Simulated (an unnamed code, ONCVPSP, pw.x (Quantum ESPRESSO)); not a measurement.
# Equation-of-state test of one ONCV potential (magnesium (Mg))

magnesium, optimised norm-conserving Vanderbilt (ONCV), made with ONCVPSP 4.0.1.1 (patched build) (PBEsol, scalar-relativistic). Core [Ne], reference 3s1 (charge +1). Waves: 3s: rc 1.80 bohr, ncon 4, nbas 8, qcut 3 1/bohr, 2 projectors, debl 3.4 Ha; p scattering state at 0.04 Ha: rc 1.75 bohr, ncon 4, nbas 7, qcut 5.5 1/bohr, 1 projector; d scattering state at 0.3 Ha: rc 1.75 bohr, ncon 4, nbas 8, qcut 6.2 1/bohr, 2 projectors, debl 2.9 Ha. Local part: polynomial inside 1.45 bohr (lpopt 2, dvloc0 1 Ha). Core correction: Teter function, fcfact 4.25, rcfact 1.35.

Atomic tests: cutoffs needed: 4.0 Ha and 12 Ha (the cutoffs (Ha) at which the residual kinetic energy of the hardest occupied pseudo-wave falls to 1 and 0.1 mHa per electron) The cutoffs count occupied waves only; projector 2 of the s channel, the hardest unoccupied one, needs 63 Ha at the loose tolerance.; ghost test: no bound ghost flagged; no localised positive-energy state flagged; largest excitation error: +24 meV (all-electron minus pseudo) for 3s1 3p1, out of 4 test configurations.

Crystal test: bcc Mg in pw.x 7.5, no spin, 13³ k-points, Fermi–Dirac smearing 0.01 Ry, cutoffs 50/200 Ry. The reference is all-electron LAPW (unnamed code) with the same functional, mesh and smearing; V0 and B0 come from Birch–Murnaghan fits to the pressures at five volumes. Errors are pseudo minus all-electron; Δ is the rms difference of the E(V) curves that follow from these fits, minima aligned, over ±6 % about the mean V0. Mesh and smearing are coarse, so the numbers serve the comparison and aren't converged zero-temperature values; the lattice is a test structure that the element need not adopt.

All-electron: a0 = 3.559 Å (V0 = 22.55 Å³/atom), B0 = 36.1 GPa.

Problem. How far does the potential miss the all-electron equation of state?

Solution. mean pressure error (GPa): -0.77; a0 (Å): 3.535; a0 error (%): -0.69; B0 error (%): +7.4; Δ (meV/atom): 3.8. This is a poor potential for the solid.

```json
{"V (Å³/atom)": "21.324", "P all-electron (GPa)": "2.25", "P pseudo (GPa)": "1.46"}
{"V (Å³/atom)": "21.885", "P all-electron (GPa)": "1.14", "P pseudo (GPa)": "0.36"}
{"V (Å³/atom)": "22.446", "P all-electron (GPa)": "0.16", "P pseudo (GPa)": "-0.61"}
{"V (Å³/atom)": "23.007", "P all-electron (GPa)": "-0.70", "P pseudo (GPa)": "-1.46"}
{"V (Å³/atom)": "23.568", "P all-electron (GPa)": "-1.46", "P pseudo (GPa)": "-2.21"}
```

Problem. At the middle volume, how do free energy and pressure move when the wave cutoff is lowered (ecutrho kept at four times it)?

Solution.

```
cutoff (Ry)  shift of F (meV/atom)  shift of P (GPa)
         22                  +34.7             -0.32
         30                   +4.9             -0.09
         40                   +1.2             +0.04
```

The run at the middle volume (84 k-points, 6 iterations) took about 4.9 s on one core of a shared host (Intel(R) Xeon(R) 6975P-C, 192 threads, 378 GiB, load 75).
